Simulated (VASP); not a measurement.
# AlAs (Imm2) in VASP: further runs, part 2 of 3

VASP 6.6.1. Earlier steps stand in the parts before.

## 4. Band structure, HSE06

POSCAR

```
AlAs                                    
1.0
    4.0133978000      0.0000000000      0.0000000000
    0.0000000000      5.6758016000      0.0000000000
    0.0000000000      0.0000000000      4.1519070557
  Al              As            
     2     2
Direct
     1.0000000000000000    1.0000000000000000    0.0000000000000000
     0.5000000000000000    0.5000000000000000    0.5000000000000000
     0.0000000000000000    0.2500000000000000    0.5000000000000000
     0.5000000000000000    0.7500000000000000    1.0000000000000000
```

INCAR.step1

```
SYSTEM = AlAs
  ALGO = Normal
  EDIFF = 1E-5
  ENCUT = 520
  GGA = PE
  ISIF = 2
  ISMEAR = 0
  KPAR = 4
  LASPH = .TRUE.
  LCHARG = .FALSE.
  LREAL = .FALSE.
  LWAVE = .TRUE.
  NBANDS = 16
  NELM = 60
  PREC = Accurate
  SIGMA = 0.02
```

INCAR.step2

```
SYSTEM = AlAs
  ALGO = Normal
  EDIFF = 1E-6
  ENCUT = 520
  GGA = PE
  HFSCREEN = 0.2
  ISIF = 2
  ISMEAR = 0
  ISTART = 1
  KPAR = 4
  LASPH = .TRUE.
  LCHARG = .FALSE.
  LHFCALC = .TRUE.
  LREAL = .FALSE.
  LWAVE = .FALSE.
  NBANDS = 16
  NELM = 60
  PREC = Accurate
  PRECFOCK = Fast
  SIGMA = 0.02
```

KPOINTS

```
k-points
0
G
  5 4 5
  0 0 0
```

KPOINTS_OPT

```
path GXMGZRAZ,XR,MA
10
line-mode
reciprocal
 0.0000000000  0.0000000000  0.0000000000  G
 0.0000000000  0.0000000000 -0.5000000000  X

 0.0000000000  0.0000000000 -0.5000000000  X
-0.5000000000  0.0000000000 -0.5000000000  M

-0.5000000000  0.0000000000 -0.5000000000  M
 0.0000000000  0.0000000000  0.0000000000  G

 0.0000000000  0.0000000000  0.0000000000  G
 0.0000000000 -0.5000000000  0.0000000000  Z

 0.0000000000 -0.5000000000  0.0000000000  Z
 0.0000000000 -0.5000000000 -0.5000000000  R

 0.0000000000 -0.5000000000 -0.5000000000  R
-0.5000000000 -0.5000000000 -0.5000000000  A

-0.5000000000 -0.5000000000 -0.5000000000  A
 0.0000000000 -0.5000000000  0.0000000000  Z

 0.0000000000  0.0000000000 -0.5000000000  X
 0.0000000000 -0.5000000000 -0.5000000000  R

-0.5000000000  0.0000000000 -0.5000000000  M
-0.5000000000 -0.5000000000 -0.5000000000  A
```

On the command line:

```
$ cat potpaw_PBE.64/Al/POTCAR potpaw_PBE.64/As/POTCAR > POTCAR
$ cp INCAR.step1 INCAR
$ mpirun -np 4 vasp_std > vasp.out
$ cp INCAR.step2 INCAR
$ mpirun -np 4 vasp_std > vasp.out
```

Wall time 11 min (4 MPI ranks of Intel Xeon 6975P-C (Granite Rapids), shared host); peak memory 0.43 GiB.

The run converged. Its results:

| Quantity | Value |
| --- | --- |
| Free energy | -21.9383 eV |
| Pressure | -2.3 GPa |
| Largest force | 0.223 eV/Å |
| Band gap on the k mesh | 2.03 eV |
| Band gap along the path | 2.03 eV |

Forces in eV/Å, atoms in the order of the input:
```
Al   0.000  0.223  0.000
Al   0.000  0.223  0.000
As   0.000 -0.223  0.000
As   0.000 -0.223  0.000
```

Stress tensor (GPa, compression positive):
```
-0.12  0.00  0.00
 0.00 -1.80  0.00
 0.00  0.00 -5.01
```

Levels at the corners of the path, in eV from the valence-band top:
```csv
point,band 4,band 5,band 6,band 7,band 8,band 9,band 10,band 11,band 12,band 13
Γ,-2.56,-2.26,-0.12,-0.04,0.00,2.03,2.50,2.89,4.82,5.06
X,-4.83,-3.00,-3.00,-1.00,-1.00,4.14,4.14,6.71,6.71,6.91
X,-4.83,-3.00,-3.00,-1.00,-1.00,4.14,4.14,6.71,6.71,6.91
M,-5.92,-2.29,-2.29,-2.28,-2.28,2.15,2.15,3.00,3.00,11.01
M,-5.92,-2.29,-2.29,-2.28,-2.28,2.15,2.15,3.00,3.00,11.01
Γ,-2.56,-2.26,-0.12,-0.04,0.00,2.03,2.50,2.89,4.82,5.06
Γ,-2.56,-2.26,-0.12,-0.04,0.00,2.03,2.50,2.89,4.82,5.06
Z,-3.42,-1.62,-1.62,-1.38,-1.38,3.19,3.19,4.48,4.48,7.58
Z,-3.42,-1.62,-1.62,-1.38,-1.38,3.19,3.19,4.48,4.48,7.58
R,-5.98,-0.93,-0.93,-0.78,-0.78,2.84,2.84,5.48,5.48,5.60
R,-5.98,-0.93,-0.93,-0.78,-0.78,2.84,2.84,5.48,5.48,5.60
A,-5.56,-3.34,-3.34,-2.96,-2.96,5.16,5.16,6.49,6.49,6.67
A,-5.56,-3.34,-3.34,-2.96,-2.96,5.16,5.16,6.49,6.49,6.67
Z,-3.42,-1.62,-1.62,-1.38,-1.38,3.19,3.19,4.48,4.48,7.58
X,-4.83,-3.00,-3.00,-1.00,-1.00,4.14,4.14,6.71,6.71,6.91
R,-5.98,-0.93,-0.93,-0.78,-0.78,2.84,2.84,5.48,5.48,5.60
M,-5.92,-2.29,-2.29,-2.28,-2.28,2.15,2.15,3.00,3.00,11.01
A,-5.56,-3.34,-3.34,-2.96,-2.96,5.16,5.16,6.49,6.49,6.67
```

Caveat: the PAW data sets were made with another functional, which shifts forces and pressure a little.

## 5. Band structure, PBE0

POSCAR is that of step 4.

INCAR.step1 is that of step 4.

Edit INCAR.step2 of step 4 so:

```diff
@@ -1,2 +1,3 @@
 SYSTEM = AlAs
+  AEXX = 0.25
   ALGO = Normal
@@ -5,3 +6,3 @@
   GGA = PE
-  HFSCREEN = 0.2
+  HFRCUT = -1
   ISIF = 2
```

KPOINTS

```
k-points
0
G
  5 3 5
  0 0 0
```

KPOINTS_OPT is that of step 4.

Potentials or basis: VASP PAW PBE potentials, release 64 (Al, As).

On the command line:

```
$ cat potpaw_PBE.64/Al/POTCAR potpaw_PBE.64/As/POTCAR > POTCAR
$ cp INCAR.step1 INCAR
$ mpirun -np 4 vasp_std > vasp.out
$ cp INCAR.step2 INCAR
$ mpirun -np 4 vasp_std > vasp.out
```

OUTCAR:

```text
SYSTEM = AlAs
   AEXX = 0.25
   EDIFF = 1E-6
   ENCUT = 520
   GGA = PE
   ISIF = 2
   ISMEAR = 0
   ISTART = 1
   LASPH = .TRUE.
   LHFCALC = .TRUE.
   LREAL = .FALSE.
   NELM = 60
   PREC = Accurate
   PRECFOCK = Fast

 ion  position               nearest neighbor table
   1  0.000  0.000  0.000-   4 2.46   4 2.46   3 2.51   3 2.51
   2  0.500  0.500  0.500-   3 2.46   3 2.46   4 2.51   4 2.51
   3  0.000  0.250  0.500-   2 2.46   2 2.46   1 2.51   1 2.51
   4  0.500  0.750  0.000-   1 2.46   1 2.46   2 2.51   2 2.51

  LATTYP: Found a simple orthorhombic cell.
 ALAT       =     4.0133978000
 B/A-ratio  =     1.0345117186
 C/A-ratio  =     1.4142135624

  Lattice vectors:

 A1 = (  -4.0133978000,   0.0000000000,   0.0000000000)
 A2 = (   0.0000000000,   0.0000000000,   4.1519070557)
 A3 = (   0.0000000000,   5.6758016000,   0.0000000000)

Analysis of symmetry for initial positions (statically):
=====================================================================
 Subroutine PRICEL returns following result:

  LATTYP: Found a body centered orthorhombic cell.
 ALAT       =     4.0133978000
 B/A-ratio  =     1.0345117186
 C/A-ratio  =     1.4142135624

  Lattice vectors:

 A1 = (   2.0066989000,   2.8379008000,   2.0759535278)
 A2 = (  -2.0066989000,   2.8379008000,  -2.0759535278)
 A3 = (  -2.0066989000,  -2.8379008000,   2.0759535278)

   2 primitive cells build up your supercell.

 Routine SETGRP: Setting up the symmetry group for a
 simple orthorhombic supercell.

 Subroutine GETGRP returns: Found  4 space group operations
 (whereof  4 operations were pure point group operations)
 out of a pool of  8 trial point group operations.

The static configuration has the point symmetry C_2v.

Analysis of symmetry for dynamics (positions and initial velocities):
=====================================================================
 Subroutine PRICEL returns following result:

  LATTYP: Found a body centered orthorhombic cell.
 ALAT       =     4.0133978000
 B/A-ratio  =     1.0345117186
 C/A-ratio  =     1.4142135624

  Lattice vectors:

 A1 = (   2.0066989000,   2.8379008000,   2.0759535278)
 A2 = (  -2.0066989000,   2.8379008000,  -2.0759535278)
 A3 = (  -2.0066989000,  -2.8379008000,   2.0759535278)

   2 primitive cells build up your supercell.

 Routine SETGRP: Setting up the symmetry group for a
 simple orthorhombic supercell.

 Subroutine GETGRP returns: Found  4 space group operations
 (whereof  4 operations were pure point group operations)
 out of a pool of  8 trial point group operations.

The dynamic configuration has the point symmetry C_2v.

 Subroutine INISYM returns: Found  4 space group operations
 (whereof  4 operations are pure point group operations),
 and found     2 'primitive' translations

----------------------------------------------------------------------------------------

[... 50 lines left out ...]
  0.200000  0.000000  0.000000      2.000000
  0.400000  0.000000  0.000000      2.000000
  0.000000  0.333333  0.000000      2.000000
  0.200000  0.333333  0.000000      4.000000
  0.400000  0.333333  0.000000      4.000000
[... 10 lines left out ...]
  0.200000  0.333333  0.400000      8.000000
  0.400000  0.333333  0.400000      8.000000
   k-points           NKPTS =     18   k-points in BZ     NKDIM =     75   number of bands    NBANDS=     16
   number of dos      NEDOS =    301   number of ions     NIONS =      4
   total plane-waves  NPLWV =  40320
   dimension x,y,z NGX =    30 NGY =   42 NGZ =   32
   dimension x,y,z NGXF=    60 NGYF=   84 NGZF=   64
   ions per type =               2   2
   NGX,Y,Z   is equivalent  to a cutoff of  12.43, 12.30, 12.81 a.u.
   NGXF,Y,Z  is equivalent  to a cutoff of  24.85, 24.60, 25.63 a.u.
 SYSTEM =  AlAs
   PREC   = accura    normal or accurate (medium, high low for compatibility)
   ISTART =      1    job   : 0-new  1-cont  2-samecut
   ICHARG =      0    charge: 1-file 2-atom 10-const
   ISPIN  =      1    spin polarized calculation?
   LNONCOLLINEAR =      F non collinear calculations
   LSORBIT =      F    spin-orbit coupling
   LASPH  =      T    aspherical Exc in radial PAW
   ENCUT  =  520.0 eV  38.22 Ry    6.18 a.u.   7.46 10.55  7.72*2*pi/ulx,y,z
   NELM   =     60;   NELMIN=  2; NELMDL=  0     # of ELM steps
   EDIFF  = 0.1E-05   stopping-criterion for ELM
   LREAL  =      F    real-space projection
   EDIFFG = 0.1E-04   stopping-criterion for IOM
   NSW    =      0    number of steps for IOM
   IBRION =     -1    ionic relax: 0-MD 1-quasi-New 2-CG
   NFREE  =      0    steps in history (QN), initial steepest desc. (CG)
   ISIF   =      2    stress and relaxation
   ISYM   =      3    0-nonsym 1-usesym 2-fastsym
   POTIM  = 0.5000    time-step for ionic-motion
   TEBEG  =    0.0;   TEEND  =   0.0 temperature during run
   PSTRESS=    0.0 pullay stress
   NELECT =      16.0000    total number of electrons
   NUPDOWN=      -1.0000    fix difference up-down
   EMIN   =  10.00;   EMAX   =-10.00  energy-range for DOS
   EFERMI =   0.00;   METHOD = LEGACY
   ISMEAR =     0;   SIGMA  =   0.02  broadening in eV -4-tet -1-fermi 0-gaus
   EFERMI_NEDOS =   21; number of points for ismear=-14 and -15
   IALGO  =     38    algorithm
   IMIX   =      1    mixing-type and parameters
     AMIX     =   0.40;   BMIX     =  1.00
     AMIX_MAG =   1.60;   BMIX_MAG =  1.00
  volume/ion in A,a.u.               =      23.64       159.56
  Fermi-wavevector in a.u.,A,eV,Ry     =   0.905425  1.711005 11.153980  0.819794
  Thomas-Fermi vector in A             =   2.028991
   LORBIT       =      0    0 simple, 1 ext, 2 COOP (PROOUT), +10 PAW based schemes
   GGA     = PE    functional components
   LHFCALC =     T    Hartree Fock is set to
   PRECFOCK=fast      Normal, Fast or Accurate (Low or Medium for compatibility)
   ENCUT4O =  -1.0   cutoff for four orbital integrals eV
   NKREDX  =     1    reduce k-point grid by
   NKREDY  =     1    reduce k-point grid by
   NKREDZ  =     1    reduce k-point grid by
   AEXX    =    0.2500 exact exchange contribution
   HFSCREEN=    0.0000 screening length (either q_TF or 0.3 A-1)
   HFSCREENC=   0.0000 screening length for correlation (either q_TF or 0.3 A-1)
   ENCUTFOCK=  -1.0 apply spherical cutoff to Coloumb kernel
   IVDW    =     0    specifies the selected vdW correction
   LEPSILON=     F    determine dielectric tensor
   LRPA    =     F    only Hartree local field effects (RPA)
 non-spin polarized calculation
 Gauss-broadening in eV      SIGMA  =   0.02
  energy-cutoff  :      520.00
  volume of cell :       94.58
 maximum number of plane-waves:      2565
 NGX is ok and might be reduce to    30
  NGX = 18; NGY = 24; NGZ = 18

 number of electron      16.0000002 magnetization

 Free energy of the ion-electron system (eV)
  ---------------------------------------------------
  ext. energy  EPLUGINS =         0.00000000
  ---------------------------------------------------
  free energy    TOTEN  =       -23.62644720 eV

  energy without entropy =      -23.62644720  energy(sigma->0) =      -23.62644720

 E-fermi :   2.9075     XC(G=0):  -7.0420

 val. band max:        2.8086050076   @ k =   0.0000   0.0000   0.0000
 cond. band min:       5.4677803779   @ k =   0.0000   0.0000   0.0000
 fundamental gap:      2.6591753703
 Fermi energy:         2.9075498097

 k-point     1 :       0.0000    0.0000    0.0000
  band No.  band energies     occupation
      1     -10.1816      2.00000
      2      -8.0674      2.00000
      3      -3.0903      2.00000
      4       0.1920      2.00000
      5       0.4923      2.00000
      6       2.6786      2.00000
[... 319 lines left out ...]
      3      -2.8778      2.00000
      4      -2.7054      2.00000
      5      -0.8763      2.00000
      6      -0.3261      2.00000
[... 8 lines left out ...]
     15      12.3300      0.00000
     16      13.1409      0.00000

------------------------ aborting loop because EDIFF is reached ----------------------------------------

  FORCE on cell =-STRESS in cart. coord.  units (eV):
  Direction    XX          YY          ZZ          XY          YZ          ZX
  --------------------------------------------------------------------------------------
  -------------------------------------------------------------------------------------
  Total       -0.1442753     -1.1690545     -3.0354757      0.0000000      0.0000000      0.0000000
  in kB       -2.4440804    -19.8042451    -51.4221593      0.0000000      0.0000000      0.0000000
  external PRESSURE =     -24.5568283 kB  Pullay stress =       0.0000000 kB

 VOLUME and BASIS-vectors are now :
 -----------------------------------------------------------------------------
  energy-cutoff  :      520.00
  volume of cell :       94.58
      direct lattice vectors                 reciprocal lattice vectors
     4.013397800  0.000000000  0.000000000     0.249165433  0.000000000  0.000000000
     0.000000000  5.675801600  0.000000000     0.000000000  0.176186567  0.000000000
     0.000000000  0.000000000  4.151907056     0.000000000  0.000000000  0.240853176

 POSITION                                       TOTAL-FORCE (eV/Angst)
 -----------------------------------------------------------------------------------
      0.00000      0.00000      0.00000         0.000000      0.223800     -0.000000
      2.00670      2.83790      2.07595         0.000000      0.223800     -0.000000
      0.00000      1.41895      2.07595        -0.000000     -0.223800      0.000000
      2.00670      4.25685      0.00000        -0.000000     -0.223800     -0.000000
 -----------------------------------------------------------------------------------
    total drift:                                0.000000     -0.000073      0.000000

  FREE ENERGIE OF THE ION-ELECTRON SYSTEM (eV)
  ---------------------------------------------------
  free  energy   TOTEN  =       -23.6264471959 eV

  energy  without entropy=      -23.6264471959  energy(sigma->0) =      -23.62644720
```

Run time: 7.5 min. Hardware: 4 MPI ranks of Intel Xeon 6975P-C (Granite Rapids), shared host; peak memory 0.3 GiB.

Results:

```
Free energy             : -23.6264 eV
Pressure                : -2.5 GPa
Largest force           : 0.224 eV/Å
Band gap on the k mesh  : 2.66 eV
Band gap along the path : 2.66 eV
```

Forces in eV/Å, atoms in the order of the input:
```
Al   0.000  0.224  0.000
Al   0.000  0.224  0.000
As   0.000 -0.224  0.000
As   0.000 -0.224  0.000
```

Levels at the corners of the path, in eV from the valence-band top:
```
point  band 4  band 5  band 6  band 7  band 8  band 9  band 10  band 11  band 12  band 13
    Γ   -2.62   -2.32   -0.13   -0.05    0.00    2.66     3.11     3.54     5.47     5.73
    X   -4.90   -3.06   -3.06   -1.04   -1.04    4.80     4.80     7.38     7.38     7.60
    X   -4.90   -3.06   -3.06   -1.04   -1.04    4.80     4.80     7.38     7.38     7.60
    M   -6.01   -2.33   -2.33   -2.32   -2.32    2.77     2.77     3.64     3.64    11.71
    M   -6.01   -2.33   -2.33   -2.32   -2.32    2.77     2.77     3.64     3.64    11.71
    Γ   -2.62   -2.32   -0.13   -0.05    0.00    2.66     3.11     3.54     5.47     5.73
    Γ   -2.62   -2.32   -0.13   -0.05    0.00    2.66     3.11     3.54     5.47     5.73
    Z   -3.49   -1.67   -1.67   -1.43   -1.43    3.84     3.84     5.14     5.14     8.27
    Z   -3.49   -1.67   -1.67   -1.43   -1.43    3.84     3.84     5.14     5.14     8.27
    R   -6.08   -0.97   -0.97   -0.76   -0.76    3.45     3.45     6.14     6.14     6.28
    R   -6.08   -0.97   -0.97   -0.76   -0.76    3.45     3.45     6.14     6.14     6.28
    A   -5.64   -3.41   -3.41   -3.03   -3.03    5.83     5.83     7.19     7.19     7.36
    A   -5.64   -3.41   -3.41   -3.03   -3.03    5.83     5.83     7.19     7.19     7.36
    Z   -3.49   -1.67   -1.67   -1.43   -1.43    3.84     3.84     5.14     5.14     8.27
    X   -4.90   -3.06   -3.06   -1.04   -1.04    4.80     4.80     7.38     7.38     7.60
    R   -6.08   -0.97   -0.97   -0.76   -0.76    3.45     3.45     6.14     6.14     6.28
    M   -6.01   -2.33   -2.33   -2.32   -2.32    2.77     2.77     3.64     3.64    11.71
    A   -5.64   -3.41   -3.41   -3.03   -3.03    5.83     5.83     7.19     7.19     7.36
```

Caveat: the PAW data sets were made with another functional, which shifts forces and pressure a little.

(Continued in part 3 of 3.)
